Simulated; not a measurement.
An input:

```yaml
crystal:
  lattice:
    - [-2.9611225773, 2.8292385737, 1.5125156434]
    - [2.8292385737, -2.9611225773, 1.5125156434]
    - [2.9047256644, 2.9047256644, -1.7540614375]
  atoms:
    - { symbol: Hg, position: [0.9955002506, 0.0044997494, 1.0] }
    - { symbol: Hg, position: [0.7544997494, 0.2455002506, 0.5] }
hamiltonian:
  xc: pbesol
  pseudopotentials:
    kind: paw
    paw:
      Hg: "pseudopotentials/Hg.paw"
basis:
  ecutwfc: 420
  fft_grid_basis: typed
kpoints:
  mp_grid: { grid: [20, 20, 13], shift: [0, 0, 0] }
magnetization:
  spin_polarized: false
scf:
  occupations: { method: fermi_dirac, width: 0.1 }
output:
  write_density: true
  write_potential: true
  elf: true
  volumetric_format: npy
```

and its output:

```
Warning: the record states the generating functional pbe (its physics header spells it `PBE`), which answers neither for hamiltonian.xc's functional nor for the pbesol family's — results may be inconsistent (PPs are generated against a specific XC)
Engine: dft, x86_64-unknown-linux-gnu
Pseudopotentials: kind: paw
Pseudopotential: Hg, paw, valence charge 20, recommended cutoff 420 eV (normal) 
Functional definition: PBEsol
  exchange = pbesol_x
  correlation = pbesol_c
Crystal: 2 atoms, lattice volume = 49.540 Å³
Basis set: ecut = 420 eV, 981 PW (Γ)
Bands: 24, of which v1, the nominal top of the filled ones, is band 20 counted from 1 (19 counted from 0)
Symmetry: 4 space group operations
Space group: C2/c (ITA 15), of the structure as read, at distance tolerance 3.7e-5 Å
k-points: 1371 of 5200
Non-local potential: Hg, projectors of the file, l = 0: 3, l = 1: 2, l = 2: 2, l = 3: 1
PAW form: soft (Blöchl's): semilocal exchange-correlation on the pseudo side does not see the compensation charge
PAW frozen core: Hg, regenerated for the run's functional, and the local potential with it (the file was generated under x = pbe(κ = 0.804, μ = 0.2195149727645171), c = pbe(β = 0.06672455060314922))
PAW one-centre angular grid: Hg, 590 points (default); XC on 64 Gauss nodes
Initial density: superposition of atomic densities (neutral atoms: chi_scale 0, normalization atom), corrected by the library's trained network
Initial wavefunctions: pseudopotential atomic-orbital guess
Functional: x = pbesol(κ = 0.804, μ = 0.12345679012345678), c = pbesol(β = 0.046)
SCF iter   1: F=—  HF=-27336.027444 eV  |F-HF|=—  |Δ(HF+E_count)|=         —  Δρ=3.12e-3  dr2=5.07e-3  ethr=1.77e-3  ⟨swp⟩=5.8  Hψ=127809  notcnv=0
SCF iter   2: F=—  HF=-27336.027429 eV  |F-HF|=—  |Δ(HF+E_count)|=   1.48e-5  Δρ=1.39e-3  dr2=9.99e-4  ethr=1.27e-5  ⟨swp⟩=2.1  Hψ=57244  notcnv=0
SCF iter   3: F=—  HF=-27336.027141 eV  |F-HF|=—  |Δ(HF+E_count)|=   2.88e-4  Δρ=3.52e-4  dr2=4.22e-5  ethr=2.50e-6  ⟨swp⟩=2.0  Hψ=46398  notcnv=0
SCF iter   4: F=—  HF=-27336.027146 eV  |F-HF|=—  |Δ(HF+E_count)|=   4.99e-6  Δρ=6.79e-5  dr2=1.73e-6  ethr=1.06e-7  ⟨swp⟩=2.3  Hψ=51799  notcnv=0
SCF iter   5: F=—  HF=-27336.027146 eV  |F-HF|=—  |Δ(HF+E_count)|=   5.67e-8  Δρ=1.84e-5  dr2=2.28e-7  ethr=4.32e-9  ⟨swp⟩=2.0  Hψ=49700  notcnv=0
SCF iter   6: F=-27336.027146 eV  HF=-27336.027146 eV  |F-HF|=1.16e-10  |Δ(HF+E_count)|=   9.57e-9  Δρ=4.20e-6  dr2=1.04e-8  ethr=2.50e-10  ⟨swp⟩=2.1  Hψ=64535  notcnv=0
SCF 1 converged in 6 iterations: F = -27336.027146 eV  dr2 = 1.04e-8
SCF converged after 6 iterations
Free energy (F): -27336.027146 eV
Harris-Foulkes:  -27336.027146 eV  (|F-HF|=1.16e-10)
Internal energy: -27336.007440 eV  (E = F + TS)
E sigma→0 (E₀):  -27336.017293 eV
Entropy (-TS):   -0.019706 eV (-9.853 meV/atom)
Fermi energy:    13.811859 eV
--- Per-component energies (eV) ---
  E_band       = -817.516486
  E_kinetic    = 1208.909164
  E_local      = -5256.537048  (includes V_loc(G=0)·N_el)
  E_nonlocal   = 151.935725
  E_hartree    = 2245.672278
  E_xc         = -438.237032
  E_vxc        = -523.810092  (∫ρ·V_xc dr)
  E_paw        = -19601.856543  (= ΣΔE_a)
  E_vpaw       = -889.357174  (= ΣTr[D̂ρ^β])
  E_aug_tail   = 0.001782  (compensation charges beyond the density's cutoff)
  E_ewald      = -5646.553068
  E_core_change = 0.657303  (= ΣΔE_core)
  E_smearing   = -0.019706  (= −TS)
  E_closure    = 0.000000  (closes the sum)
  Σ components = -27336.027146   (vs F -27336.027146, Δ=0.00e0)
--- Band table (eV; the first three rows and the last of 1371) ---
  k-point 0: bands = ["-101.1052", "-101.1020", "-49.5156", "-49.5126", "-49.4682", "-49.4665", "-49.4654", "-49.4650", "4.8997", "5.8348", "5.9164", "6.0194", "6.2039", "7.4656", "7.4688", "7.5199", "7.5513", "7.9250", "8.4113", "15.3247", "15.3770", "15.7491", "21.7047", "24.8221"]
  k-point 1: bands = ["-101.1051", "-101.1020", "-49.5150", "-49.5119", "-49.4695", "-49.4666", "-49.4655", "-49.4648", "4.9626", "5.8428", "5.9465", "6.0276", "6.1992", "7.4271", "7.4418", "7.5565", "7.5889", "7.9050", "8.3620", "14.3132", "15.4518", "16.6794", "21.9525", "24.4340"]
  k-point 2: bands = ["-101.1050", "-101.1021", "-49.5131", "-49.5100", "-49.4723", "-49.4682", "-49.4659", "-49.4640", "5.1468", "5.8655", "6.0141", "6.0742", "6.1901", "7.3642", "7.4067", "7.6040", "7.6535", "7.8485", "8.2333", "13.0519", "15.8183", "17.5418", "22.6931", "23.5445"]
  k-point 1370: bands = ["-101.1036", "-101.1035", "-49.5189", "-49.5184", "-49.4679", "-49.4670", "-49.4612", "-49.4612", "5.8276", "5.8320", "6.1876", "6.2131", "7.2308", "7.2335", "7.4930", "7.4990", "7.5876", "7.5939", "10.9211", "11.1583", "11.9968", "12.2514", "24.9363", "25.2231"]
```

Time and hardware: the run behind this (2 atoms in its input) took 27 s on 2 threads (processor not recorded). The program was a development build.
